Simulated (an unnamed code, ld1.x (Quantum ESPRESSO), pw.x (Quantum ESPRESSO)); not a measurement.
**boron (B): does the PAW potential hold in the solid?**

```
Element                 : boron
Generator               : ld1.x (Quantum ESPRESSO) 7.5
Type                    : PAW
Functional              : PBEsol
Relativity              : scalar-relativistic
Frozen core             : [He]
Valence charge          : 3
Reference configuration : 2s2 2p1
Partial waves           : 2s (bound): rcut 1.30, rcutus 1.55 bohr; 2s channel at 1.1 Ry: rcut 1.30, rcutus 1.55 bohr; 2p (bound): rcut 2.90, rcutus 3.15 bohr; 2p channel at 0.1 Ry: rcut 2.90, rcutus 3.15 bohr
Local potential         : all-electron potential smoothed inside 1.75 bohr (lloc = -1)
Core correction         : Bessel-smoothed model core inside 1.30 bohr
Augmentation charge     : BESSEL, radius 1.50 bohr
```

Atomic tests: cutoffs needed: 6 Ry and 10 Ry (the cutoffs (Ry, on a coarse ladder) from which the occupation-weighted sum of valence levels, in a spherical-Bessel basis at the reference potential, stays within 10 and 1 mRy of its value at 400 Ry); ghost test: no extra level below or beside the all-electron valence levels (s, p, d, f tested) (spherical-Bessel basis up to 400 Ry, 20 bohr box); largest excitation error: +6.5 meV (all-electron minus pseudo) for 2s2 2p0, out of 7 test configurations.

Crystal test: fcc B in pw.x 7.5, no spin, 18³ k-points, Fermi–Dirac smearing 0.01 Ry, cutoffs 40/320 Ry. The reference is all-electron LAPW (unnamed code) with the same functional, mesh and smearing; V0 and B0 come from Birch–Murnaghan fits to the pressures at five volumes. Errors are pseudo minus all-electron; Δ is the rms difference of the E(V) curves that follow from these fits, minima aligned, over ±6 % about the mean V0. Mesh and smearing are coarse, so the numbers serve the comparison and aren't converged zero-temperature values; the lattice is a test structure that the element need not adopt.

All-electron: a0 = 2.856 Å (V0 = 5.83 Å³/atom), B0 = 278.7 GPa.

Question: How far does the potential miss the all-electron equation of state?

Answer: mean pressure error (GPa): +99.94. The pressure does not cross zero within the volumes sampled, so no fit is given. The largest radius (3.15 bohr) exceeds half the bond length (1.91 bohr), so the spheres overlap, which is one possible source of error among others. This is a poor potential for the solid. The atomic tests give no hint of an error of this size, and its cause was not traced.

| V (Å³/atom) | P all-electron (GPa) | P pseudo (GPa) |
| --- | --- | --- |
| 5.544 | 15.12 | 131.51 |
| 5.690 | 6.84 | 114.42 |
| 5.836 | -0.51 | 98.87 |
| 5.982 | -7.04 | 84.70 |
| 6.128 | -12.83 | 71.79 |

Question: At the middle volume, how do free energy and pressure move when the wave cutoff is lowered (ecutrho held at 320 Ry)?

Answer:

```
cutoff (Ry)  shift of F (meV/atom)  shift of P (GPa)
         18                  +23.5             -2.01
         24                   +3.1             -0.48
         32                   +0.2             -0.03
```

Input at the middle volume:

```
&control
  calculation='scf', prefix='x', pseudo_dir='./', outdir='./tmp', tstress=.true., disk_io='none'
/
&system
  ibrav=0, nat=1, ntyp=1, ecutwfc=40, ecutrho=320, nbnd=8,
  occupations='smearing', smearing='fd', degauss=0.01
/
&electrons
  conv_thr=1e-09, mixing_beta=0.4, electron_maxstep=70
/
ATOMIC_SPECIES
B 1.0 B.UPF
CELL_PARAMETERS angstrom
  0.00000000 1.42898750 1.42898750
  1.42898750 0.00000000 1.42898750
  1.42898750 1.42898750 0.00000000
ATOMIC_POSITIONS crystal
B 0.0000 0.0000 0.0000
K_POINTS automatic
18 18 18 0 0 0
```

```bash
pw.x < B.scf.in > B.scf.out
```

Lines of the output:

```
Message from routine setup:
     using ibrav=0 with symmetry is DISCOURAGED, use correct ibrav instead
     lattice parameter (alat)  =       3.8189  a.u.
     unit-cell volume          =      39.3833 (a.u.)^3
     number of electrons       =         3.00
     number of Kohn-Sham states=            8
     kinetic-energy cutoff     =      40.0000  Ry
     charge density cutoff     =     320.0000  Ry
     scf convergence threshold =      1.0E-09
     Exchange-correlation= SLA  PW   PSX  PSC
     number of k points=   195  Fermi-Dirac smearing, width (Ry)=  0.0100
     iteration #  1     ecut=    40.00 Ry     beta= 0.40
     total energy              =     -10.98471125 Ry
     estimated scf accuracy    <       0.10255258 Ry
     iteration #  2     ecut=    40.00 Ry     beta= 0.40
     total energy              =     -11.02949595 Ry
     estimated scf accuracy    <       0.03591237 Ry
     iteration #  3     ecut=    40.00 Ry     beta= 0.40
     total energy              =     -11.03461803 Ry
     estimated scf accuracy    <       0.00000856 Ry
     iteration #  4     ecut=    40.00 Ry     beta= 0.40
     total energy              =     -11.03489547 Ry
     estimated scf accuracy    <       0.00000578 Ry
     iteration #  5     ecut=    40.00 Ry     beta= 0.40
     total energy              =     -11.03492839 Ry
     estimated scf accuracy    <       0.00000083 Ry
     iteration #  6     ecut=    40.00 Ry     beta= 0.40
     total energy              =     -11.03492863 Ry
     estimated scf accuracy    <       0.00000002 Ry
     iteration #  7     ecut=    40.00 Ry     beta= 0.40
     total energy              =     -11.03492866 Ry
     estimated scf accuracy    <       0.00000002 Ry
     iteration #  8     ecut=    40.00 Ry     beta= 0.40
     the Fermi energy is    13.3627 ev
!    total energy              =     -11.03492867 Ry
     estimated scf accuracy    <          4.3E-10 Ry
     smearing contrib. (-TS)   =      -0.00094904 Ry
     The total energy is F=E-TS. E is the sum of the following terms:
     one-electron contribution =       4.85408646 Ry
     hartree contribution      =       0.25315946 Ry
     xc contribution           =      -2.48672963 Ry
     ewald contribution        =      -7.64031901 Ry
     one-center paw contrib.   =      -6.01417691 Ry
     convergence has been achieved in   8 iterations
          total   stress  (Ry/bohr**3)                   (kbar)     P=      988.73
     Message from routine punch:
     Nothing written, as per user request (disk_io='none')
```

The run at the middle volume (195 k-points, 8 iterations) took about 3 s on one core of a shared host (Neoverse-V1, 32 threads, 247 GiB, load 18).
